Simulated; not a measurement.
## Polymorphs and borrowed structures of KNaCl2

KNaCl2 was placed in 4 structures, borrowed from other compounds or built from prototypes, and relaxed with PBEsol and then r2SCAN+rVV10 in a plane-wave code, symmetry kept. Energies are static, from a final single point; gaps are the least over its mesh and special points. The cells were built from prototypes, so some may not be known phases; spin polarisation is off.

| start | ends in | volume (Å³/atom) | energy, r2SCAN+rVV10 (meV/atom) | gap, r2SCAN+rVV10 (eV) | shaken (PBEsol) |
| --- | --- | --- | --- | --- | --- |
| MgZrN2 type (No. 141) | I4_1/amd | 26.24 | 4 | 5.72 | returns (8 atoms) |
| KCrO2 type (No. 194) | P6_3/mmc | 25.68 | 0 | 5.58 | returns (8 atoms) |
| LiScO2 type (No. 141) | I4_1/amd | 26.24 | 4 | 5.72 | returns (8 atoms) |
| GaCuS2 type (No. 122) | I-42d | 28.52 | 85 | 5.20 | falls 67 meV |

Energies count from the lowest cell; the last column tells what a randomly displaced small cell does when relaxed without symmetry, which tests only the distortions that fit it.

The two lowest cells, from KCrO2 type (No. 194) and LiScO2 type (No. 141), differ by 4 meV an atom, too little for a functional to decide. With PBEsol some shaken cells land within 15 meV an atom of the lowest symmetric one. Other structures, not tried here, could lie lower.

The start from MgZrN2 type (No. 141) relaxes into the same structure as LiScO2 type (No. 141). The falls are PBEsol's, in meV an atom on the shaken cell's own mesh; a cell that falls isn't a minimum, and its place in the table may change once it distorts.

The cells in order of energy (the first three):
- KCrO2 type (No. 194): P6_3/mmc, 25.68 Å³ an atom. K has 6 Cl at 3.08 Å; Na has 6 Cl at 2.83 Å; Cl has 3 Na at 2.83 Å and 3 K at 3.08 Å.
- LiScO2 type (No. 141): I4_1/amd, 26.24 Å³ an atom. Around K lie 6 Cl at 3.00–3.11 Å; around Na lie 6 Cl at 2.75–3.00 Å; around Cl lie 3 Na at 2.75–3.00 Å and 3 K at 3.00–3.11 Å.
- GaCuS2 type (No. 122): I-42d, 28.52 Å³ an atom. Around K lie 4 Cl at 3.04 Å; around Na lie 4 Cl at 2.65 Å; around Cl lie 2 Na at 2.65 Å and 2 K at 3.04 Å.

The lowest symmetric cell:
```
K Na Cl
1.0
     4.10501    0.00000    0.00000
    -2.05250    3.55504    0.00000
     0.00000    0.00000   14.08002
K Na Cl
2 2 4
Direct
  0.33333 0.66667 0.25000
  0.66667 0.33333 0.75000
  0.00000 0.00000 0.50000
  0.00000 0.00000 0.00000
  0.33333 0.66667 0.89015
  0.66667 0.33333 0.10985
  0.66667 0.33333 0.39015
  0.33333 0.66667 0.60985
```

Wall times with 8 atoms in the input: r2SCAN+rVV10 single point (4 runs), 12 to 42 s each; PBEsol relaxation (8 runs), 7.7 s to 2.6 min each; r2SCAN+rVV10 relaxation (4 runs), 20 to 72 s each. They ran on 4 threads of various Arm Neoverse processors. Launch command: `dft run input.yaml --threads 4 --pin off --max-ram 4608MiB --backend cpu --events-out ev --progress --plain --runs-dir out`. Each time covers all that its run computed. The hosts were shared with other jobs. The program was a development build.
